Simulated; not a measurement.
Trial structure of LiHg₂I₄, not yet relaxed:

```
Li Hg I
1.0
     0.00000    5.45670    5.45670
     5.45670    0.00000    5.45670
     5.45670    5.45670    0.00000
Li Hg I
1 2 4
Direct
  0.00000 0.00000 0.00000
  0.25000 0.25000 0.25000
  0.50000 0.50000 0.50000
  0.35648 0.93055 0.35648
  0.35648 0.35648 0.35648
  0.93055 0.35648 0.35648
  0.35648 0.35648 0.93055
```

These are results of an electronic-structure code, DFT PBE, scalar-relativistic, plane waves, PAW, not measurements. Settings: cutoff 420 eV, Γ-centred mesh 4×4×4 on the computed 7-atom cell, Gaussian smearing of 0.10 eV; no spin polarisation.

Energies over the elements count from the elements' standard structures at the same level, with no fitted energy shifts. The references include crystalline Hg.

**Question.** Estimate its pressure, forces and energy as it stands.

**Answer.** The pressure is 43.5 GPa (it wants to expand), the largest force is 28.84 eV/Å, and the energy is +4.02 eV/atom against the elements. The shortest distance is 2.01 Å, so close that the PAW spheres overlap strongly and these values are rough.

**Question.** How much does it gain on relaxing, and where does it end?

**Answer.** Relaxing gains about 4.2 eV/atom (the start's value is from the coarse mesh, so the gain is rough) in 15 ionic steps and ends at −0.15 eV/atom on the finer mesh. The symmetry stays F-43m (No. 216). The volume per atom grows by 86.9 %, from 46.4 to 86.8 Å³. The shortest distance goes from 2.01 Å (Hg–I) to 2.91 Å (Hg–I). Conventional cell: a = 13.443 Å. Li has 12 I at 5.57 Å and 4 Hg at 5.82 Å (long contacts); Hg on its first site has 4 I at 2.91 Å, 4 Hg at 5.82 Å and 4 Li at 5.82 Å; around I lie 2 Hg at 2.91 Å, 6 I at 4.75–4.76 Å and 3 Li at 5.57 Å; 1 more site not described.

The last run used a 6×6×6 mesh for its 7-atom cell and Gaussian smearing of 0.10 eV. These runs have no spin–orbit coupling, which can matter for Hg and I. An odd number of electrons in the primitive cell allows no gap without spin; a larger cell or a magnetic state could open one. The reference form of I is held partly by dispersion forces, which this level lacks. The relaxation can't lower the symmetry of the start. A structure relaxed within its symmetry needn't be a true minimum.

Wall-clock times with 7 atoms in the input, where recorded: PBE single point, 14 s; PBE cell relaxation (2 runs), 3.6 to 3.9 min each. They ran on one thread of Arm Neoverse V2. Launch command: `dft run input.yaml --threads 1 --pin off --max-ram 2560MiB --backend cpu --events-out ev --progress --plain --runs-dir out`. The times give a sense of scale, and aren't a controlled comparison. The hosts were shared with other jobs. The program was a development build.
